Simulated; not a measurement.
LuN built on the rocksalt prototype, relaxed with r2SCAN: space group Fm-3m (No. 225), cubic; a = 4.738 Å in the conventional setting, 13.29 Å³ an atom. Around Lu lie 6 N at 2.37 Å; around N lie 6 Lu at 2.37 Å. The cell was then strained (x, y and z are the cube axes), with the atoms relaxed again; stress is positive in compression. The values are computed, spin-unpolarised, and not measurements.

- Uniaxial -0.85 % along z, other directions held: r2SCAN's stress changes by +3.49 GPa along the strain and +0.72 GPa across it.
- Isotropic -2.0 % on every length: the pressure changes by +12.60 GPa, and the HSE06 gap (Γ → X) goes from 0.847 to 0.612 eV.
- Epitaxial strain of +0.88 % in the (001) plane: the free normal strain is -0.38 % and the in-plane stress changes by -3.63 GPa.
- In that film r2SCAN's threefold valence top at Γ splits as 1+2 from the top, by 0.058 eV.
- Uniaxial strain of +1.5 % along [111], atoms relaxed: the xy stress changes by -1.559 GPa.

Estimate C₁₁, C₁₂ and the bulk modulus from the uniaxial step.
With compression positive, C₁₁ ≈ −Δσ∥/ε = (-3.49)/(-0.0085) = 411 GPa and C₁₂ ≈ (-0.72)/(-0.0085) = 85 GPa; B = (C₁₁ + 2C₁₂)/3 = 193 GPa. A one-sided step carries third-order terms: it reads high by some per cent.

What bulk modulus does the isotropic step give?
Δ ln V = 3 ln(0.9800) = -0.0606, so B ≈ −ΔP/Δ ln V = 208 GPa, against 193 GPa from C₁₁ and C₁₂; one-sided steps of finite size carry third-order terms.

Give the volume deformation potential of that gap and its pressure coefficient.
a_V = ΔE_g/Δ ln V = (-0.235)/(-0.0606) = +3.88 eV; dE_g/dP = −a_V/B = -19 meV/GPa, with HSE06's gap and r2SCAN's modulus.

What do the film's normal strain and stress say about the elastic constants?
ε⊥/ε∥ = (-0.0038)/(+0.0088) = -0.43, which linear elasticity sets to −2C₁₂/C₁₁ = -0.41 from the uniaxial step. The biaxial modulus is M = −Δσ/ε∥ = 412 GPa (C₁₁ + C₁₂ − 2C₁₂²/C₁₁ = 460 GPa).

How much elastic energy does the film store, with 13.29 Å³ an atom?
u = M ε∥² = −Δσ ε∥ = +3.63 × (+0.0088) = 0.0319 GPa, and 1 GPa Å³ is 6.2415 meV: 2.65 meV an atom.

Extract the shear deformation potential b.
Without spin-orbit coupling the splitting is 3|b| |ε_zz − ε_xx| = 3|b| × 0.0126, so |b| = 0.058/0.0378 = 1.53 eV.

Estimate C₄₄.
A strain ε along [111] has ε_xy = ε/3 = +0.00500, an engineering shear of 2ε/3, so C₄₄ ≈ −Δσ_xy/(2ε/3) = 156 GPa, atoms relaxed.

The runs are scalar-relativistic, without spin-orbit coupling.

Where an edge lies off the special points, it is a point of the mesh or the k point where a search put PBE's edge or least direct gap, reused for the other functionals, whose own edges may lie a little apart.

The meshes of the hybrids are coarse, so their gaps aren't converged to the digits shown.

Wall time of the runs with 2 atoms in the input: r2SCAN single point (5 runs), 1.9 to 12 s each on 2 to 4 threads; HSE06 single point (2 runs), 2 to 3.1 min each on 2 threads. The processor wasn't recorded. Launch command of the longest: `dft run input.yaml --threads 2 --pin off --max-ram 2211MiB --backend cpu --events-out ev --progress --plain --runs-dir out`. Each time covers all that its run computed. The program was a development build.
